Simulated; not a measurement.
The calculation used an electronic-structure code, DFT PBE, scalar-relativistic, plane waves, PAW. Settings: cutoff 420 eV, Γ-centred meshes spaced at most about 0.3 Å⁻¹, and about 0.25 Å⁻¹ or finer for metals (2π included), Gaussian smearing. No spin polarisation.

These are static total energies at zero pressure.

Two relaxed structures of AlGa3Sb2:

A. Space group P-3m1 (No. 164), trigonal, a = 4.124 Å, c = 9.358 Å. Around Al lie 6 Sb at 2.89 Å, 6 Ga at 4.04 Å, 6 Al at 4.12 Å and 2 Ga at 4.68 Å; Ga on a site of symmetry 3m is surrounded by 3 Ga at 2.77 Å and 3 Sb at 2.88 Å; Ga on a site of symmetry -3m is surrounded by 6 Ga at 2.77 Å; Sb has 3 Ga at 2.88 Å and 3 Al at 2.89 Å.

B. Space group Ibam (No. 72), orthorhombic, a = 7.167 Å, b = 12.740 Å, c = 6.582 Å. Al has 4 Sb at 2.77 Å, 4 Ga at 3.04 Å, 2 Al at 3.29 Å and 2 Ga at 3.58 Å; Ga on a site of symmetry m is surrounded by 2 Ga at 2.95 Å, 1 Sb at 2.95 Å, 2 Al at 3.04 Å, 4 Sb at 3.32–3.45 Å and 1 Sb at 3.83 Å; Ga on a site of symmetry 222 has 4 Ga at 2.95 Å, 4 Sb at 3.16 Å, 2 Ga at 3.29 Å and 2 Al at 3.58 Å; around Sb lie 2 Al at 2.77 Å, 1 Ga at 2.95 Å, 6 Ga at 3.16–3.45 Å and 1 Ga at 3.83 Å.

Task: Which would you expect to be lower, and how large is the difference?

Result: A is lower, by 35 meV/atom. A has space group P-3m1 (No. 164), 23.0 Å³/atom and no gap on its mesh; B has space group Ibam (No. 72), 25.0 Å³/atom and no gap. Counting Sb atoms around Al and Ga (those within 1.25 times the shortest such distance or 1.15 times the sum of covalent radii, 1.27 where that leaves under three; the shortest distance is added where it exceeds 1.18 times the sum of covalent radii; a slash parts the counts of unlike sites), A has Al 6, Ga 3/6 from 3.9 Å and B has Al 4, Ga 4 from 3.2 Å/1+4. The denser one is the lower, and pressure would at first widen the difference. Even the lower one lies +0.05 eV/atom against the reference forms of the elements (uncorrected), so neither is stable at this level. Both come from invented guesses. The lowest form computed isn't among them: it has space group P3m1 (No. 156), 23.6 Å³/atom and lies 8 meV/atom below the best shown.

Spin–orbit coupling, which can matter for Sb, is left out. Cells relaxed within their symmetry can be saddle points. Some structure types and database cells were kept out of the candidates from the start, so a known form may be missing.
